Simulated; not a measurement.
**PrSb: one candidate of a structure search**

The task: take a trial cell of PrSb to zero force and stress.

Method: DFT PBE, scalar-relativistic, plane waves, PAW; 4f electrons in the core of a trivalent norm-conserving potential.

## (1) Starting point

The structure is tetragonal, space group P4/mmm (No. 123). The conventional cell has a = 3.895 Å, b = 3.895 Å, c = 3.196 Å, α = 90.00°, β = 90.00°, γ = 90.00°. Pr (site symmetry 4/mmm) is surrounded by 8 Sb at 3.18 Å and 2 Pr at 3.20 Å. Around Sb (site symmetry 4/mmm) lie 8 Pr at 3.18 Å and 2 Sb at 3.20 Å.

Coordinates:

```
CELL_PARAMETERS angstrom
3.89462 0.00000 0.00000
0.00000 3.89462 0.00000
0.00000 0.00000 3.19571
ATOMIC_POSITIONS crystal
Pr 0.50000 0.50000 0.50000
Sb 0.00000 0.00000 0.00000
```

A structure generator made this guess: species swapped into a database cell of NdSb (P4/mmm, No. 123), with Sb on the Nd sites and Pr on the Sb sites. Its size is a rough estimate.

## (2) The guess as it stands, on a coarse mesh

The input, input.yaml:

```yaml
crystal:
  lattice:
    - [3.89461555, 0.0, 0.0]
    - [0.0, 3.89461555, 0.0]
    - [0.0, 0.0, 3.19571309]
  atoms:
    - { symbol: Pr, position: [0.5, 0.5, 0.5] }
    - { symbol: Sb, position: [0.0, 0.0, 0.0] }
basis:
  ecutwfc: 660
kpoints:
  mp_grid: { grid: [4, 4, 6] }
hamiltonian:
  xc: pbe
  pseudopotentials:
    kind: paw
    paw: { Pr: "pseudopotentials/pbe/nc/lanthanide_3plus/Pr.nc.paw" }
scf:
  occupations: { method: gaussian, width: 0.1 }
  lower_state_search: "off"
output:
  forces: true
  stress: true
  eigenvalues: true
```

The run is started by

```bash
> dft run input.yaml --threads 1 --pin off --max-ram 2560MiB --backend cpu --events-out ev --progress --plain --runs-dir out
```

Output, shortened:

```text
Warning: RAYON_NUM_THREADS=1 ignored (pool sized by the plan → 1); use --threads N
Pr: read from a norm-conserving record beside PAW files; such a site has no one-centre terms, and under a hybrid no exact exchange with its core (scaled_semilocal), whatever hamiltonian.pseudopotentials.frozen_core_exchange says
[...]
Pseudopotentials: kind: paw
Pseudopotential: Pr, nc, valence charge 11, recommended cutoff 653.07327 eV (normal), <dir>
Pseudopotential: Sb, paw, valence charge 15, recommended cutoff 420 eV (normal), Sb.paw
Functional definition: PBE
[...]
Crystal: 2 atoms, lattice volume = 48.473 Å³
Basis set: ecut = 660 eV, 1921 PW (Γ), exchange–correlation on 72×72×54 points (8 copies of the dense FFT grid, shifted against one another)
Bands: 17, of which v1, the nominal top of the filled ones, is band 13 counted from 1 (12 counted from 0)
Symmetry: 16 space group operations
Space group: P4/mmm (ITA 123), of the structure as read, at distance tolerance 3.6e-5 Å
k-points: 24 of 96
[...]
SCF iter   1: F=—  HF=-7489.441658 eV  |F-HF|=—  |Δ(HF+E_count)|=         —  Δρ=5.33e-2  dr2=3.72e0  ethr=3.10e-3  ⟨swp⟩=5.8  Hψ=2183  notcnv=0
[...]
SCF iter   7: F=-7488.427207 eV  HF=-7488.427207 eV  |F-HF|=2.34e-8  |Δ(HF+E_count)|=   1.08e-7  Δρ=9.21e-6  dr2=4.36e-8  ethr=3.85e-10  ⟨swp⟩=6.8  Hψ=2188  notcnv=0
[...]
SCF converged after 7 iterations
Free energy (F): -7488.427207 eV
[...]
E sigma→0 (E₀):  -7488.425387 eV
Entropy (-TS):   -0.003640 eV (-1.820 meV/atom)
Fermi energy:    15.417671 eV
[...]
--- Forces (eV/Å), atoms counted from 1 ---
  atom   1  Pr     0.00000000     0.00000000     0.00000000
  atom   2  Sb     0.00000000     0.00000000     0.00000000
[...]
--- Stress (GPa, compression-positive) ---
       16.547997       0.000000       0.000000
        0.000000      16.547997       0.000000
        0.000000       0.000000      19.846790
  P = ⅓ Tr σ = 17.6476 GPa (176.476 kbar)
--- Band table (eV; the first three rows and the last of 24) ---
  k-point 0: bands = ["-21.1752", "-13.6126", "-13.5152", "-13.5152", "-13.4604", "-13.4463", "-3.1177", "-3.1177", "-2.2207", "3.8491", "13.4477", "13.8249", "14.9349", "14.9349", "17.7239", "18.4524", "20.1373"]
[...]
```

Run time: 5.6 s. Hardware: 1 thread of Intel Xeon at 2.50GHz (Skylake/Cascade Lake), shared host; peak memory 0.35 GiB.

The probe gives pressure 17.6 GPa, largest force 0.00 eV/Å, gap on this mesh none (metal). A cheap, loose relaxation comes first.

## (3) Coarse relaxation

input.yaml: that of step 2 with these lines changed.

```diff
@@ -24 +24,6 @@
   eigenvalues: true
+relax:
+  adjacent_minimum: "off"
+  f_tol: 0.04
+  max_steps: 70
+  cell: { stress_tol: 0.4 }
```

The run is started by

```bash
> dft run input.yaml --threads 1 --pin off --max-ram 2560MiB --backend cpu --events-out ev --progress --plain --runs-dir out
```

Output:

```text
Warning: RAYON_NUM_THREADS=1 ignored (pool sized by the plan → 1); use --threads N
Pr: read from a norm-conserving record beside PAW files; such a site has no one-centre terms, and under a hybrid no exact exchange with its core (scaled_semilocal), whatever hamiltonian.pseudopotentials.frozen_core_exchange says
Engine: dft, x86_64-unknown-linux-gnu
Pseudopotentials: kind: paw
Pseudopotential: Pr, nc, valence charge 11, recommended cutoff 653.07327 eV (normal), <dir>
Pseudopotential: Sb, paw, valence charge 15, recommended cutoff 420 eV (normal), Sb.paw
Functional definition: PBE
  parameter kappa = 0.804
  parameter beta = 0.06672455060314922
  exchange = pbe_x(kappa = kappa, mu = beta*pi^2/3)
  correlation = pbe_c(beta = beta)
Crystal: 2 atoms, lattice volume = 48.473 Å³
Basis set: ecut = 660 eV, 1921 PW (Γ), exchange–correlation on 72×72×54 points (8 copies of the dense FFT grid, shifted against one another)
Bands: 17, of which v1, the nominal top of the filled ones, is band 13 counted from 1 (12 counted from 0)
Symmetry: 16 space group operations
Space group: P4/mmm (ITA 123), of the structure as read, at distance tolerance 3.6e-5 Å
k-points: 24 of 96
Non-local potential: Pr, projectors of the file, l = 0: 2, l = 1: 2, l = 2: 2, l = 3: 1
Non-local potential: Sb, projectors of the file, l = 0: 2, l = 1: 2, l = 2: 2, l = 3: 2
PAW form: soft (Blöchl's): semilocal exchange-correlation on the pseudo side does not see the compensation charge
PAW one-centre angular grid: Sb, 590 points (default); XC on 64 Gauss nodes
Initial density: superposition of atomic densities (chi_scale 0.1, normalization cell, long waves kept (reshape's long-wave potential 0.00 eV rms))
Initial wavefunctions: pseudopotential atomic-orbital guess
Functional: x = pbe(κ = 0.804, μ = 0.2195149727645171), c = pbe(β = 0.06672455060314922)
SCF iter   1: F=—  HF=-7489.441658 eV  |F-HF|=—  |Δ(HF+E_count)|=         —  Δρ=5.33e-2  dr2=3.72e0  ethr=3.10e-3  ⟨swp⟩=5.8  Hψ=2183  notcnv=0
preconditioner: auto → Kerker (q_TF=auto, 2.459 Å⁻¹)  [metal: Δε(μ)=0.090 eV  Ē_g=19.479 eV  σ=0.100 eV  W_gap=0.46  n_scr=10 (ndim 8)  ℏωp=26.1 eV  f_vac=0.000  D(μ)=1.65/eV (n_scr^D=10)]
SCF iter   2: F=—  HF=-7488.645182 eV  |F-HF|=—  |Δ(HF+E_count)|=   7.96e-1  Δρ=2.42e-2  dr2=7.46e-1  ethr=3.10e-3  ⟨swp⟩=3.4  Hψ=969  notcnv=0  defer=1
preconditioner: auto → none  [insulator: Δε(μ)=0.196 eV  Ē_g=13.173 eV  σ=0.100 eV  W_gap=0.52  n_scr=10 (ndim 8)  ℏωp=20.0 eV  f_vac=0.000  D(μ)=0.76/eV (n_scr^D=4)  ε∞_Penn≈3.3]
SCF iter   3: F=—  HF=-7488.427447 eV  |F-HF|=—  |Δ(HF+E_count)|=   2.18e-1  Δρ=3.65e-3  dr2=5.95e-3  ethr=2.87e-3  ⟨swp⟩=2.5  Hψ=604  notcnv=0  defer=1
SCF iter   4: F=—  HF=-7488.427175 eV  |F-HF|=—  |Δ(HF+E_count)|=   2.72e-4  Δρ=7.40e-4  dr2=2.01e-4  ethr=2.29e-5  ⟨swp⟩=2.9  Hψ=932  notcnv=0
SCF iter   5: F=—  HF=-7488.427207 eV  |F-HF|=—  |Δ(HF+E_count)|=   3.19e-5  Δρ=1.60e-4  dr2=1.69e-5  ethr=7.75e-7  ⟨swp⟩=2.0  Hψ=596  notcnv=0
SCF iter   6: F=—  HF=-7488.427207 eV  |F-HF|=—  |Δ(HF+E_count)|=   3.70e-7  Δρ=5.06e-5  dr2=9.99e-7  ethr=6.51e-8  ⟨swp⟩=2.1  Hψ=657  notcnv=0
SCF iter   7: F=-7488.427207 eV  HF=-7488.427207 eV  |F-HF|=2.34e-8  |Δ(HF+E_count)|=   1.08e-7  Δρ=9.21e-6  dr2=4.36e-8  ethr=3.85e-10  ⟨swp⟩=6.8  Hψ=2188  notcnv=0
SCF 1 converged in 7 iterations: F = -7488.427207 eV  dr2 = 4.36e-8
relax step   1: F+E_penalty+E_count = -7488.42720679 eV  Δ(F+E_penalty+E_count) = +0.000e0 eV  max|allowed force component| = 1.578e-30 eV/Å  Δτ_max = 0.0000 Å  P = +17.648 GPa  Ω = 48.473 Å³  (7 SCF iters, dr2 threshold 1.00e-7 eV, accepted)
Crystal: 2 atoms, lattice volume = 55.046 Å³
Basis set: ecut = 660 eV, 2095 PW (Γ), exchange–correlation on 72×72×54 points (8 copies of the dense FFT grid, shifted against one another)
Initial density: handed on by an earlier stage of this run
Initial wavefunctions: those handed on with the density
iter 1 solved again at ethr=6.43e-4 eV; its pass at ethr=3.10e-3 eV (dr2=1.67e-1 eV) is discarded
SCF iter   1: F=—  HF=-7488.897262 eV  |F-HF|=—  |Δ(HF+E_count)|=         —  Δρ=9.88e-3  dr2=1.70e-1  ethr=6.43e-4  ⟨swp⟩=1.0  Hψ=2920  notcnv=0
preconditioner: auto → Kerker (q_TF=auto, 2.408 Å⁻¹)  [metal: Δε(μ)=0.020 eV  Ē_g=6.676 eV  σ=0.100 eV  W_gap=0.11  n_scr=10 (ndim 8)  ℏωp=14.2 eV  f_vac=0.000  D(μ)=1.28/eV (n_scr^D=6)]
SCF iter   2: F=—  HF=-7488.864383 eV  |F-HF|=—  |Δ(HF+E_count)|=   3.29e-2  Δρ=4.81e-3  dr2=3.78e-2  ethr=6.43e-4  ⟨swp⟩=1.9  Hψ=460  notcnv=0
preconditioner: auto → none  [insulator: Δε(μ)=0.513 eV  Ē_g=6.612 eV  σ=0.100 eV  W_gap=0.60  n_scr=10 (ndim 8)  ℏωp=14.2 eV  f_vac=0.000  D(μ)=1.71/eV (n_scr^D=10)  ε∞_Penn≈5.6]
SCF iter   3: F=—  HF=-7488.857613 eV  |F-HF|=—  |Δ(HF+E_count)|=   6.77e-3  Δρ=1.11e-3  dr2=1.20e-3  ethr=1.45e-4  ⟨swp⟩=2.0  Hψ=493  notcnv=0
SCF iter   4: F=—  HF=-7488.857422 eV  |F-HF|=—  |Δ(HF+E_count)|=   1.92e-4  Δρ=3.09e-4  dr2=9.26e-5  ethr=4.62e-6  ⟨swp⟩=2.1  Hψ=661  notcnv=0
SCF iter   5: F=—  HF=-7488.857399 eV  |F-HF|=—  |Δ(HF+E_count)|=   2.30e-5  Δρ=8.49e-5  dr2=5.91e-6  ethr=3.56e-7  ⟨swp⟩=2.6  Hψ=727  notcnv=0
SCF iter   6: F=-7488.857398 eV  HF=-7488.857398 eV  |F-HF|=8.97e-9  |Δ(HF+E_count)|=   7.39e-7  Δρ=8.46e-6  dr2=3.86e-8  ethr=7.69e-10  ⟨swp⟩=5.0  Hψ=2169  notcnv=0
SCF 2 converged in 6 iterations: F = -7488.857398 eV  dr2 = 3.86e-8
relax step   2: F+E_penalty+E_count = -7488.85739783 eV  Δ(F+E_penalty+E_count) = -4.302e-1 eV  max|allowed force component| = 1.065e-29 eV/Å  Δτ_max = 0.0000 Å  P = +4.579 GPa  Ω = 55.046 Å³  energy of the carried Pulay correction = -1.191e-4 eV  (6 SCF iters, dr2 threshold 2.00e-7 eV, accepted)
Crystal: 2 atoms, lattice volume = 57.773 Å³
Basis set: ecut = 660 eV, 2207 PW (Γ), exchange–correlation on 72×72×54 points (8 copies of the dense FFT grid, shifted against one another)
iter 1 solved again at ethr=2.33e-4 eV; its pass at ethr=3.10e-3 eV (dr2=6.06e-2 eV) is discarded
SCF iter   1: F=—  HF=-7488.924855 eV  |F-HF|=—  |Δ(HF+E_count)|=         —  Δρ=5.80e-3  dr2=6.10e-2  ethr=2.33e-4  ⟨swp⟩=1.4  Hψ=2584  notcnv=0
preconditioner: auto → Kerker (q_TF=auto, 2.388 Å⁻¹)  [metal: Δε(μ)=0.061 eV  Ē_g=6.388 eV  σ=0.100 eV  W_gap=0.33  n_scr=18 (ndim 8)  ℏωp=13.8 eV  f_vac=0.000  D(μ)=1.25/eV (n_scr^D=6)]
SCF iter   2: F=—  HF=-7488.913594 eV  |F-HF|=—  |Δ(HF+E_count)|=   1.13e-2  Δρ=2.78e-3  dr2=1.44e-2  ethr=2.33e-4  ⟨swp⟩=1.2  Hψ=414  notcnv=0
SCF iter   3: F=—  HF=-7488.911026 eV  |F-HF|=—  |Δ(HF+E_count)|=   2.57e-3  Δρ=7.04e-4  dr2=4.33e-4  ethr=5.54e-5  ⟨swp⟩=2.0  Hψ=482  notcnv=0
SCF iter   4: F=—  HF=-7488.910965 eV  |F-HF|=—  |Δ(HF+E_count)|=   6.03e-5  Δρ=1.69e-4  dr2=1.64e-5  ethr=1.66e-6  ⟨swp⟩=2.0  Hψ=709  notcnv=0
SCF iter   5: F=—  HF=-7488.910970 eV  |F-HF|=—  |Δ(HF+E_count)|=   4.61e-6  Δρ=4.18e-5  dr2=2.63e-6  ethr=6.30e-8  ⟨swp⟩=2.2  Hψ=567  notcnv=0
SCF iter   6: F=-7488.910970 eV  HF=-7488.910970 eV  |F-HF|=3.55e-8  |Δ(HF+E_count)|=   2.98e-7  Δρ=8.40e-6  dr2=7.56e-8  ethr=7.69e-10  ⟨swp⟩=4.4  Hψ=1970  notcnv=0
SCF 3 converged in 6 iterations: F = -7488.910970 eV  dr2 = 7.56e-8
relax step   3: F+E_penalty+E_count = -7488.91096958 eV  Δ(F+E_penalty+E_count) = -5.357e-2 eV  max|allowed force component| = 1.183e-29 eV/Å  Δτ_max = 0.0000 Å  P = +1.246 GPa  Ω = 57.773 Å³  energy of the carried Pulay correction = -1.641e-4 eV  (6 SCF iters, dr2 threshold 2.00e-7 eV, accepted)
Crystal: 2 atoms, lattice volume = 58.862 Å³
Basis set: ecut = 660 eV, 2263 PW (Γ), exchange–correlation on 72×72×54 points (8 copies of the dense FFT grid, shifted against one another)
iter 1 solved again at ethr=4.01e-5 eV; its pass at ethr=3.10e-3 eV (dr2=1.04e-2 eV) is discarded
SCF iter   1: F=—  HF=-7488.918588 eV  |F-HF|=—  |Δ(HF+E_count)|=         —  Δρ=2.38e-3  dr2=1.05e-2  ethr=4.01e-5  ⟨swp⟩=1.2  Hψ=2518  notcnv=0
preconditioner: auto → Kerker (q_TF=auto, 2.381 Å⁻¹)  [metal: Δε(μ)=0.074 eV  Ē_g=6.254 eV  σ=0.100 eV  W_gap=0.40  n_scr=18 (ndim 8)  ℏωp=13.7 eV  f_vac=0.000  D(μ)=1.41/eV (n_scr^D=6)]
SCF iter   2: F=—  HF=-7488.916758 eV  |F-HF|=—  |Δ(HF+E_count)|=   1.83e-3  Δρ=1.06e-3  dr2=2.13e-3  ethr=4.01e-5  ⟨swp⟩=1.2  Hψ=413  notcnv=0
SCF iter   3: F=—  HF=-7488.916358 eV  |F-HF|=—  |Δ(HF+E_count)|=   4.00e-4  Δρ=1.95e-4  dr2=1.95e-5  ethr=8.17e-6  ⟨swp⟩=2.0  Hψ=477  notcnv=0
SCF iter   4: F=—  HF=-7488.916362 eV  |F-HF|=—  |Δ(HF+E_count)|=   3.34e-6  Δρ=6.29e-5  dr2=3.59e-6  ethr=7.49e-8  ⟨swp⟩=2.0  Hψ=626  notcnv=0
SCF iter   5: F=—  HF=-7488.916361 eV  |F-HF|=—  |Δ(HF+E_count)|=   2.43e-7  Δρ=1.43e-5  dr2=2.55e-7  ethr=1.38e-8  ⟨swp⟩=2.0  Hψ=592  notcnv=0
SCF iter   6: F=-7488.916361 eV  HF=-7488.916361 eV  |F-HF|=2.49e-9  |Δ(HF+E_count)|=   2.38e-8  Δρ=3.10e-6  dr2=9.28e-9  ethr=7.69e-10  ⟨swp⟩=5.5  Hψ=1850  notcnv=0
SCF 4 converged in 6 iterations: F = -7488.916361 eV  dr2 = 9.28e-9
relax step   4: F+E_penalty+E_count = -7488.91636136 eV  Δ(F+E_penalty+E_count) = -5.392e-3 eV  max|allowed force component| = 1.272e-29 eV/Å  Δτ_max = 0.0000 Å  P = +0.115 GPa  Ω = 58.862 Å³  energy of the carried Pulay correction = -1.814e-4 eV  (6 SCF iters, dr2 threshold 2.00e-7 eV, accepted)
Basis set: ecut = 660 eV, 2263 PW (Γ), exchange–correlation on 72×72×60 points (8 copies of the dense FFT grid, shifted against one another)
Initial wavefunctions: pseudopotential atomic-orbital guess (no wavefunctions were taken with the density)
iter 1 solved again at ethr=1.52e-7 eV; its pass at ethr=3.10e-3 eV (dr2=3.96e-5 eV) is discarded
SCF iter   1: F=—  HF=-7488.917306 eV  |F-HF|=—  |Δ(HF+E_count)|=         —  Δρ=1.13e-4  dr2=6.19e-7  ethr=1.52e-7  ⟨swp⟩=3.6  Hψ=3322  notcnv=0
preconditioner: auto → Kerker (q_TF=auto, 2.381 Å⁻¹)  [metal: Δε(μ)=0.072 eV  Ē_g=6.218 eV  σ=0.100 eV  W_gap=0.38  n_scr=18 (ndim 8)  ℏωp=13.7 eV  f_vac=0.000  D(μ)=1.48/eV (n_scr^D=6)]
SCF iter   2: F=—  HF=-7488.917313 eV  |F-HF|=—  |Δ(HF+E_count)|=   6.98e-6  Δρ=5.99e-5  dr2=1.79e-7  ethr=2.38e-9  ⟨swp⟩=2.1  Hψ=676  notcnv=0
SCF iter   3: F=-7488.917314 eV  HF=-7488.917314 eV  |F-HF|=5.28e-11  |Δ(HF+E_count)|=   9.01e-7  Δρ=1.49e-6  dr2=4.02e-10  ethr=4.92e-12  ⟨swp⟩=5.0  Hψ=2361  notcnv=0
SCF 5 converged in 3 iterations: F = -7488.917314 eV  dr2 = 4.02e-10
relax step   5: F+E_penalty+E_count = -7488.91731403 eV  Δ(F+E_penalty+E_count) = -9.527e-4 eV  max|allowed force component| = 7.889e-31 eV/Å  Δτ_max = 0.0000 Å  P = +0.160 GPa  Ω = 58.862 Å³  stress off target by 2.84e-1 GPa  SCF on the basis re-selected at this cell (its energy is not comparable with the rows above)  (3 SCF iters)
basis re-selected at this cell: Δ(F+E_penalty+E_count) = -9.527e-4 eV, ΔP = +0.045 GPa vs the last step (what re-selecting the basis moved, of the pressure what is left beyond the Pulay correction that the steps carried, after the strain that the cell walked since its last selection, with what the two solves' SCF thresholds leave and, on support functions, any second-order correction that the steps lacked; it is no measure of the basis error at this ecutwfc). The dense FFT grid was sized anew with the basis: this SCF ran on 36×36×30 points, the steps before it on 36×36×27, so part of this shift can come from that change (see relax.cell in the input reference). This SCF's stress stands 2.84e-1 GPa from its target on what of the cell is left free (relax.cell.stress_tol is 4.00e-1 GPa) and its largest allowed force component is 7.89e-31 eV/Å (relax.f_tol is 4.00e-2 eV/Å): within both
SCF converged after 3 iterations
Free energy (F): -7488.917314 eV
Harris-Foulkes:  -7488.917314 eV  (|F-HF|=5.28e-11)
Internal energy: -7488.909921 eV  (E = F + TS)
E sigma→0 (E₀):  -7488.913618 eV
Entropy (-TS):   -0.007393 eV (-3.696 meV/atom)
Fermi energy:    12.124931 eV
--- Per-component energies (eV) ---
  E_band       = -187.442227
  E_kinetic    = 441.851603
  E_local      = -1920.238785  (includes V_loc(G=0)·N_el)
  E_nonlocal   = 425.435165
  E_hartree    = 817.161041
  E_xc         = -372.672751
  E_vxc        = -272.003117  (∫ρ·V_xc dr)
  E_paw        = -4576.668061  (= ΣΔE_a)
  E_vpaw       = -496.809022  (= ΣTr[D̂ρ^β])
  E_aug_tail   = -0.000000  (compensation charges beyond the density's cutoff)
  E_ewald      = -2303.778135
  E_smearing   = -0.007393  (= −TS)
  E_closure    = -0.000000  (closes the sum)
  Σ components = -7488.917314   (vs F -7488.917314, Δ=0.00e0)
--- Forces (eV/Å), atoms counted from 1 ---
  atom   1  Pr     0.00000000     0.00000000     0.00000000
  atom   2  Sb     0.00000000     0.00000000     0.00000000
  max |Σ_I F_I| component: 1.58e-30 eV/Å
--- Stress (GPa, compression-positive) ---
        0.097694       0.000000       0.000000
        0.000000       0.097694       0.000000
        0.000000       0.000000       0.283713
  P = ⅓ Tr σ = 0.1597 GPa (1.597 kbar)
--- Band table (eV; the first three rows and the last of 24) ---
  k-point 0: bands = ["-24.6962", "-16.4671", "-16.4228", "-16.4228", "-16.3599", "-16.3515", "-6.5731", "-6.5731", "-6.1416", "1.6977", "10.9792", "11.0265", "11.7550", "11.7550", "14.1887", "14.4404", "15.5611"]
  k-point 1: bands = ["-24.6733", "-16.4543", "-16.4270", "-16.4270", "-16.3594", "-16.3510", "-6.5408", "-6.5408", "-6.4221", "2.0660", "10.8381", "11.2218", "11.5193", "11.5193", "13.1493", "14.5821", "15.8314"]
  k-point 2: bands = ["-24.6268", "-16.4353", "-16.4353", "-16.4285", "-16.3585", "-16.3501", "-6.9338", "-6.4750", "-6.4750", "3.0022", "8.5734", "10.9563", "10.9563", "11.8369", "14.8990", "15.3859", "16.3215"]
  k-point 23: bands = ["-24.5788", "-16.4427", "-16.4427", "-16.4105", "-16.3650", "-16.3373", "-7.0489", "-6.6355", "-6.6355", "4.4895", "7.8672", "8.2992", "8.2992", "15.7513", "15.7513", "16.5796", "17.0253"]
--- Relaxed structure (4 steps of the walk, 4 accepted, 1 SCFs on fresh bases) ---
  F+E_penalty+E_count = -7488.91731403 eV   max|allowed force component| = 7.889e-31 eV/Å   (the final SCF, on the basis selected at the relaxed cell)
  cell:  # Å, volume = 58.8624 Å³
    - [4.110840866220343, 0.0, 0.0]
    - [0.0, 4.110840866220343, 0.0]
    - [0.0, 0.0, 3.4831844775200076]
  atoms:
    - { symbol: Pr, position: [0.5, 0.5, 0.5] }
    - { symbol: Sb, position: [2.933744022562801e-35, 1.545346645629788e-36, 0.0] }
```

Wall time 29 s (1 thread of Intel Xeon at 2.50GHz (Skylake/Cascade Lake), shared host); peak memory 0.37 GiB.

Relaxation path:

| step | energy from step 1 (eV/cell) | largest force component (eV/Å) | pressure (GPa) | volume (Å³) |
| --- | --- | --- | --- | --- |
| 1 | 0.0000 | 0.0000 | 17.65 | 48.47 |
| 2 | -0.4302 | 0.0000 | 4.58 | 55.05 |
| 3 | -0.4838 | 0.0000 | 1.25 | 57.77 |
| 4 | -0.4892 | 0.0000 | 0.11 | 58.86 |
| 5 | -0.4901 | 0.0000 | 0.16 | 58.86 |

Step 1 is the start. Step 5 repeats the geometry before it on a plane-wave basis chosen anew for that cell, so its energy need not be comparable with the rows above.

|  | before | after | change |
| --- | --- | --- | --- |
| a (Å) | 3.895 | 4.111 | +5.6 % |
| b (Å) | 3.895 | 4.111 | +5.6 % |
| c (Å) | 3.196 | 3.483 | +9.0 % |
| volume (Å³/atom) | 24.24 | 29.43 | +21.4 % |
| shortest distance (Å) | 3.184 | 3.389 | +6.4 % |
| space group (0.01 Å) | P4/mmm | P4/mmm | same |

The run keeps the 16 symmetry operations of the start, so it could not have lowered the symmetry.

(Part 1 of 2 ends here.)
